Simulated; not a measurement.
Relaxed sheet of PbF$_{2}$ (a trial structure of the 1H type), cell area A = 12.044 Å²:

```yaml
crystal:
  lattice:
    - [3.72928, 0.00000, 0.00000]
    - [-1.86464, 3.22965, 0.00000]
    - [0.00000, 0.00000, 32.00000]
  periodic: [true, true, false]
  atoms:
    - { symbol: Pb, position: [0.00000, 0.00000, 0.50000] }
    - { symbol: F, position: [0.33333, 0.66667, 0.54013] }
    - { symbol: F, position: [0.33333, 0.66667, 0.45987] }
```

These are results of an electronic-structure code, DFT PBE+D3(BJ), scalar-relativistic, plane waves, PAW, not measurements. Plane waves to 420 eV, a k mesh through Γ of 9×9×1 on the computed 3-atom cell and Gaussian smearing (0.02 eV); no spin polarisation. No periodic images along c.

Under biaxial strain, atoms relaxed, stress positive in compression; ΔE is the free energy at this smearing, of which the stress is the derivative:

```
strain (%)  σxx (N/m)  σyy (N/m)  ΔE (meV/cell) thickness (Å)
        -2      1.337      1.337          19.61          2.613
        +2     -1.175     -1.175          17.92          2.529
```

Question: Which in-plane elastic constants follow from the stresses?

Answer: With εxx = εyy = ε the tension along x is (C11 + C12)ε. The central difference gives C11 + C12 = (1.337 − (-1.175))/0.04 = 62.8 N/m and C22 + C12 = 62.8 N/m. The layer modulus for a change of area, (C11 + C22 + 2C12)/4, is 31.4 N/m.

Question: Do the energies agree?

Answer: The second difference [ΔE(−ε) + ΔE(+ε)]/(A·ε²) = (19.61 + 17.92) meV/(12.044 Å² × 0.0004) × 16.02 N/m per eV/Å² = 124.8 N/m should equal C11 + C22 + 2C12 = 125.6 N/m; they differ by 0.6 %, so the two routes agree. The stress in compression and in tension differ in size because of the third-order constants.

Question: The unstrained thickness between the outer atoms is 2.568 Å. How does it respond?

Answer: d ln t/dε = (2.529 − 2.613)/(2.568 × 0.04) = -0.82: the sheet thins as it is stretched, as its bonds turn towards the plane.

Wall-clock times with 3 atoms in the input, where recorded: PBE+D3(BJ) cell relaxation, 24 s; PBE+D3(BJ) relaxation (5 runs), 35 to 72 s each. They ran on one thread (processor not recorded). The times give a sense of scale, and aren't a controlled comparison. The program was a development build.
